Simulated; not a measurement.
Theory: DFT PBE, scalar-relativistic, plane waves, PAW. All cells share a 420 eV cutoff and Γ-centred k meshes spaced about 0.3 Å⁻¹ or finer (0.25 for metals, 2π included). These runs have no spin polarisation.

A search over trial structures of VMoN₂ gave this relaxed cell.

```
CELL_PARAMETERS angstrom
2.81868 0.00000 0.00000
-1.40934 2.44105 0.00000
0.00000 0.00000 5.47208
ATOMIC_POSITIONS crystal
V 0.00000 0.00000 0.00000
Mo 0.00000 0.00000 0.50000
N 0.33333 0.66667 0.75885
N 0.33333 0.66667 0.24115
```

Task: Does it survive phonon and random-displacement tests?

Result: As far as tested, yes. The phonons on a 3×3×1 q mesh of the computed 4-atom cell show no imaginary mode. (Phonon run: 12×12×8 k mesh, Gaussian smearing of 0.10 eV.) After random moves of the atoms it relaxes back. The optical modes at Γ run from 228 to 608 cm⁻¹. Around V lie 6 N at 2.10 Å and 2 Mo at 2.74 Å; around Mo lie 6 N at 2.16 Å, 2 V at 2.74 Å and 6 Mo at 2.82 Å; around N lie 3 V at 2.10 Å and 3 Mo at 2.16 Å.

Spin polarisation was left out, though V can carry moments; a magnetic state may lie lower. Phonons of metals hang on the k mesh and the smearing.

Wall-clock times, where recorded: PBE cell relaxation (4 atoms), 42 s on one thread; PBE phonon run, 4.3 min on 3 threads. They ran on Intel Xeon Platinum 8488C (Sapphire Rapids). This isn't a like-for-like benchmark. The hosts were shared with other jobs. The program was a development build.
